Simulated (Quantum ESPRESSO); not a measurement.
Runs of Quantum ESPRESSO 7.5 on Ni2C. The cell holds a slab with vacuum, 6 atoms: a = 2.492 Å, b = 2.492 Å, c = 27.102 Å, α = 90.00°, β = 90.00°, γ = 120.00°. The cell was built by a generator and needn't be a form met in nature.

| level | potentials or basis | cutoff (eV) | form of the LDA correlation | gap on the mesh (eV) | moment (μB) | largest force (eV/Å) |
| --- | --- | --- | --- | --- | --- | --- |
| rev-vdW-DF2 | SSSP 1.3 efficiency PBE | 748 | - | none | (b) | 0.37 |
| optB86b-vdW | SSSP 1.3 efficiency PBE | 748 | - | none | (c) | 0.40 |
| PBE+D3(BJ) | SSSP 1.3 efficiency PBE | 748 | - | none | 2.99 | 0.28 |
| LDA | PseudoDojo 0.4.1 SR LDA standard | 1333 | PW92 | none | 2.71 | (a) |
| vdW-DF-cx | SSSP 1.3 efficiency PBE | 748 | - | none | 2.96 | 0.50 |

Alike in all rows: task single point; spin collinear, ferromagnetic start; cell as given; k mesh 10 × 10 × 1; smearing cold 0.15 eV.

Task: Estimate the missing entries.

Result: (a) 0.78; (b) 2.89; (c) 2.91.

Caveats: the potentials were made for another functional, which shifts forces and pressure (some runs).

A k mesh can miss the band edges.

A gap of «none» marks a metal or a gap under the smearing width.

Not every run made on this cell is shown here.

Wall-clock times with 6 atoms in the input: LDA single point, 9.9 min; rev-vdW-DF2 single point, 13 min; optB86b-vdW single point, 14 min; vdW-DF-cx single point, 19 min; PBE+D3(BJ) single point, 20 min. They ran on one thread of various AMD EPYC and Intel Xeon processors. Launch command: `OMP_NUM_THREADS=1 pw.x -in pw.in > pw.out`. This isn't a like-for-like benchmark. The hosts were shared with other jobs.
